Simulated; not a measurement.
Sr2Bi2Br2O3 single point

input.yaml

```yaml
crystal:
  lattice:
    - [5.617759, 0.070064, 0.011432]
    - [2.730984, -6.406634, 0.059505]
    - [-0.011191, 0.047361, -5.551722]
  atoms:
    - { symbol: Bi, position: [0.102538, 0.83742, 0.753859] }
    - { symbol: Bi, position: [0.920144, 0.144417, 0.223862] }
    - { symbol: O, position: [0.248311, 0.020815, 0.049358] }
    - { symbol: O, position: [0.767157, 0.991751, 0.526856] }
    - { symbol: O, position: [0.232401, 0.011803, 0.513833] }
    - { symbol: Br, position: [0.803398, 0.48154, 0.775059] }
    - { symbol: Br, position: [0.22788, 0.47831, 0.229607] }
    - { symbol: Sr, position: [0.376722, 0.219161, 0.713421] }
    - { symbol: Sr, position: [0.551913, 0.824713, 0.219096] }
kpoints:
  mp_grid: { grid: [4, 3, 3], shift: [0.5, 0.5, 0.0] }
magnetization:
  spin_polarized: false
scf:
  occupations: { method: fermi_dirac }
  lower_state_search: "off"
  max_iter: 200
hamiltonian:
  pseudopotentials: { kind: paw }
  xc: r2scan
basis:
  ecutwfc: 500
  fft_grid_basis: typed
output:
  forces: true
  stress: true
  eigenvalues: true
  populations: true
  elf: true
  write_potential: true
  volumetric_format: npy
  dos:
    e_range: [-12, 8]
    de: 0.05
    projected: { site_lists: { Bi: [Bi], Br: [Br], O: [O], Sr: [Sr] } }
checkpoint:
  read: saved_state
```

The saved state is an earlier solution for the same cell, perhaps on another mesh. 

Excerpt of what it printed:

```
Pseudopotentials: kind: paw
Pseudopotential: Bi, paw, valence charge 15, recommended cutoff 500 eV (meta_gga), Bi.paw
Pseudopotential: O, paw, valence charge 6, recommended cutoff 500 eV (meta_gga), O.paw
Pseudopotential: Br, paw, valence charge 7, recommended cutoff 500 eV (meta_gga), Br.paw
Pseudopotential: Sr, paw, valence charge 10, recommended cutoff 500 eV (meta_gga), Sr.paw
Functional definition: r2SCAN
  exchange = r2scan_x(k0 = k0, k1 = k1, a1 = a1)
  correlation = r2scan_c
Crystal: 9 atoms, lattice volume = 200.859 Å³
Basis set: ecut = 500 eV, 5105 PW (Γ), exchange–correlation on 180×216×180 points (64 copies of the dense FFT grid, shifted against one another)
Bands: 50, of which v1, the nominal top of the filled ones, is band 41 counted from 1 (40 counted from 0)
Symmetry: 1 space group operations
Space group: P1 (ITA 1), of the structure as read, at distance tolerance 5.9e-5 Å
k-points: 18 of 36 (time reversal used)
Initial density: read from a saved state, or passed on in memory by an earlier SCF of this step, an earlier step, the calling program or the single point that the run made first
Functional: x = r2scan, c = r2scan; τ floored in thin density (d = 2e-4 eV/Å³)
SCF iter   1: F=-39231.0786 eV  Δρ=7.73e-4  dr2=2.58e-4  dr2_τ=4.69e-4
SCF iter   2: F=-39231.0788 eV  Δρ=4.04e-4  dr2=5.24e-5  dr2_τ=8.52e-5
SCF iter   3: F=-39231.0789 eV  Δρ=1.74e-4  dr2=1.43e-5  dr2_τ=1.52e-5
SCF iter   4: F=-39231.0789 eV  Δρ=2.84e-5  dr2=1.56e-6  dr2_τ=2.15e-7
SCF iter   5: F=-39231.0789 eV  Δρ=1.60e-5  dr2=3.72e-7  dr2_τ=7.80e-8
SCF iter   6: F=-39231.0789 eV  Δρ=4.93e-6  dr2=2.98e-8  dr2_τ=9.19e-9
Free energy (F): -39231.0789 eV
Harris-Foulkes:  -39231.0789 eV  (|F-HF|=3.54e-8)
Internal energy: -39231.0785 eV  (E = F + TS)
E sigma→0 (E₀):  -39231.0787 eV
Entropy (-TS):   -0.0004 eV (-0.041 meV/atom)
Fermi energy:    9.3359 eV
--- Per-component energies (eV) ---
  E_band       = -468.4793
  E_kinetic    = 1907.9017
  E_local      = -6936.7364  (includes V_loc(G=0)·N_el)
  E_nonlocal   = 1816.8563
  E_hartree    = 2352.9578
  E_xc         = -1337.5601
  E_vxc        = -1223.3697  (∫ρ·V_xc dr)
  E_paw        = -31832.1939  (= ΣΔE_a)
  E_vpaw       = -811.2080  (= ΣTr[D̂ρ^β])
  E_aug_tail   = 0.0025  (compensation charges beyond the density's cutoff)
  E_vtau       = 72.1586  (kinetic-family band-sum trace: ∫τ·v_τ [+ j·A + Jᵃ·Aᵃ] dr)
  E_ewald      = -5203.3532
  E_core_change = 1.0468  (= ΣΔE_core)
  E_smearing   = -0.0004  (= −TS)
--- Forces (eV/Å), atoms counted from 1 ---
  atom   1  Bi    -1.7943    -0.3148    -0.0992
  atom   2  Bi    -3.2943    -1.9266    -1.8333
  atom   3  O      0.7889    -1.3820     4.8235
  atom   4  O      0.0931     0.5618     0.6350
  atom   5  O     -0.9250     0.7192     0.4656
  atom   6  Br    -0.6884    -0.4010     0.2371
  atom   7  Br     0.7181    -0.3601    -0.2879
  atom   8  Sr     1.3562    -1.2245    -0.9814
  atom   9  Sr     3.7456     4.3278    -2.9594
--- Stress (GPa, compression-positive) ---
       11.7325       3.4316      -1.3513
        3.4316       7.4466      -0.8163
       -1.3513      -0.8163       6.2736
  P = ⅓ Tr σ = 8.4842 GPa (84.842 kbar)
```

Origin: a cell with a point defect, so it need not be a known compound. Caveats: atoms or cell far from equilibrium.

The run behind this (9 atoms in its input) took 63 s (wall time) on 2 threads (processor not recorded). The program was a development build.
